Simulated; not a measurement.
Sb (buckled honeycomb monolayer) from LDA to hybrids

All numbers come from an electronic-structure code. Simulation only: non-magnetic, and no claim that this is the phase found in nature.

Structure: a free-standing buckled honeycomb monolayer of Sb, at its r2SCAN minimum. The sheet's in-plane cell has a = 4.105 Å, b = 4.105 Å (γ = 120.0°), and its outermost atoms lie 1.61 Å apart along the normal. Sb is surrounded by 3 Sb at 2.87 Å.

```
Sb
1.0
     4.10518    0.00000    0.00000
    -2.05259    3.55519    0.00000
     0.00000    0.00000   26.85525
Sb
2
Direct
  0.33333 0.66667 0.31498
  0.66667 0.33333 0.37493
```
Periodic in the plane only; c spans the vacuum.

Relaxed lattice by functional, symmetry kept:
```
functional  k mesh  a (Å)  thickness (Å)
       PBE   6×6×1  4.129           1.63
    r2SCAN   6×6×1  4.105           1.61
    PBEsol   6×6×1  4.053           1.63
       LDA   6×6×1  4.017           1.62
     HSE06   6×6×1  4.089           1.60
```

Gaps on the r2SCAN cell, each the least over its mesh and the special points:

| level | k mesh | gap (eV) | kind | edges | least direct gap (eV) |
| --- | --- | --- | --- | --- | --- |
| LDA | 12×12×1 | 1.28 | indirect | Γ → Γ–M (0.61) | 1.52 |
| PBE | 12×12×1 | 1.34 | indirect | Γ → Γ–M (0.60) | 1.63 |
| PBE+SOC | 12×12×1 | 1.07 | indirect | Γ → Γ–M (0.61) | 1.30 |
| r2SCAN | 12×12×1 | 1.60 | indirect | Γ → Γ–M (0.61) | 2.04 |
| HSE06 | 6×6×1 | 1.84 | indirect | Γ → Γ–M (0.61) | 2.27 |
| HSE06+SOC | 6×6×1 | 1.54 | indirect | Γ → Γ–M (0.61) | 1.90 |
| PBE0 | 6×6×1 | 2.46 | indirect | Γ → Γ–M (0.61) | 2.89 |
| r2SCAN0 | 6×6×1 | 2.61 | indirect | Γ → Γ–M (0.61) | 3.10 |

PBE: smearing of 0.02 eV; the others have fixed occupations.
Wave cutoffs: 420 eV, 500 eV (r2SCAN, r2SCAN0).
Points off the special ones are mesh points or PBE's searched band edges, reused at the other levels. Set aside, since their points miss a band edge that the other levels read or their mesh is too coarse: LC-ωPBE.

With HSE06 the valence top lies at Γ and the conduction bottom at Γ–M (0.61 of the way from Γ), 1.84 eV higher; the smallest vertical gap, at Γ, is 2.27 eV. Spin-orbit coupling changes the PBE gap by -0.27 eV, to 1.07 eV. Spin-orbit coupling changes the HSE06 gap by -0.31 eV, to 1.54 eV.

r2SCAN covers 52 % of the step from PBE to HSE06. Spin-orbit coupling moves the least or the direct gap by up to 0.38 eV, so it has to be included where a tenth of an eV counts. All these functionals give a gap of the same kind, indirect.

Only the levels marked +SOC include spin-orbit coupling.

The meshes of the hybrids are coarse, so their gaps aren't converged to the digits shown.

Timing: 13 timed runs behind this (inputs of 2 atoms) needed 5.3 s to 2.3 min of wall time each (median 12 s), on 2 threads of AMD EPYC 7R13 (Zen 3), plus one NVIDIA H100 GPU for 10 of the runs. Among them: LDA single point, 5.3 s on 2 threads; PBEsol relaxation, 9.6 s on one NVIDIA H100 GPU, with 2 threads; r2SCAN relaxation, 12 s on one NVIDIA H100 GPU, with 2 threads; r2SCAN single point, 14 s on 2 threads; r2SCAN0 single point, 36 s on one NVIDIA H100 GPU, with 2 threads; HSE06 relaxation, 2.3 min on one NVIDIA H100 GPU, with 2 threads. Each time covers all that its run computed. The hosts were shared, so the times are rough. The program was a development build.
